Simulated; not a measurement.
# Squeezing ZrIr

```yaml
crystal:
  lattice:
    - [3.31733, 0.00000, 0.00000]
    - [0.00000, 3.31733, 0.00000]
    - [0.00000, 0.00000, 3.31733]
  atoms:
    - { symbol: Zr, position: [0.50000, 0.50000, 0.50000] }
    - { symbol: Ir, position: [0.00000, 0.00000, 0.00000] }
```

The base volume is that of a database entry, with shape and atoms relaxed on PAW files at held volume, so it needn't be at zero pressure; the structure needn't be the stable phase, at rest or compressed.

Its volume is scaled, and at each volume shape and atoms are relaxed on PAW files; all methods then take that cell.

Level of theory: DFT with PBE, scalar-relativistic, in the program; a Γ-centred 11×11×11 k mesh, Fermi–Dirac smearing of 0.05 eV, no spin polarisation. LAPW: all electrons, basis error target 1 meV/atom; PAW: frozen-core files, cutoff 420 eV; crystal datasets: all electrons, by PAW datasets that the program makes for each cell.

Energies are extrapolated to zero smearing and count from the unscaled cell; pressure is positive in compression; gaps take the mesh and a band path. No temperature or zero-point motion is included.

Spin–orbit coupling is left out, which matters for the heavy atoms.

```csv
V/V0,V (Å³/atom),P LAPW (GPa),ΔE LAPW (eV/atom),P PAW − LAPW (GPa),ΔE PAW − LAPW (meV/atom),space group,shortest distance (Å)
1.00,18.25,-1.67,0.000,0.01,0.0,Pm-3m,2.873
0.80,14.60,63.0,0.570,0.06,0.6,Pm-3m,2.667
0.70,12.78,135.1,1.656,0.19,1.9,Pm-3m,?
0.60,10.95,266.8,3.868,0.49,5.6,Pm-3m,2.423
```

Give the missing entry: row "0.70", column "shortest distance (Å)".

2.551.

From the table, what is the rise of the enthalpy H = E + pV up to the last row, and how stiff is the crystal between the last two rows?

ΔH = 3.868 eV + (266.8 GPa × 10.95 Å³ + 1.67 GPa × 18.25 Å³) × 0.006242 eV/(GPa·Å³) = 22.29 eV/atom, of which pV makes 83 %. The mean bulk modulus there is −ΔP/Δln V = 854 GPa.

At the smallest volume, how far do crystal datasets lie from LAPW in pressure?

crystal datasets: 0.00 GPa, on a LAPW pressure of 266.8 GPa.

How do the Löwdin populations by LAPW change from the unscaled cell to the last row?

Zr 4s 1.97 → 1.90, Zr 5s 0.82 → 0.62, Zr 4p 5.99 → 5.94, Zr 4d 3.06 → 3.84, Ir 5s 1.97 → 1.91, Ir 6s 0.97 → 0.77, Ir 5p 5.99 → 5.95, Ir 5d 8.02 → 7.95 electrons an atom. These are projections on the shells that the free atoms fill; 0.23 e a cell lies outside them at the start and 0.14 e at the end.

Time and hardware: 9 timed runs behind this (inputs of 2 atoms) took 3 to 21 s of wall time each (median 9.6 s), on one thread of AMD EPYC 9R14 (Zen 4). Launch command: `dft run input.yaml --threads 1 --pin off --max-ram 2048MiB --backend cpu --events-out ev --progress --plain --runs-dir out`. The hosts were shared, and the program was a development build.
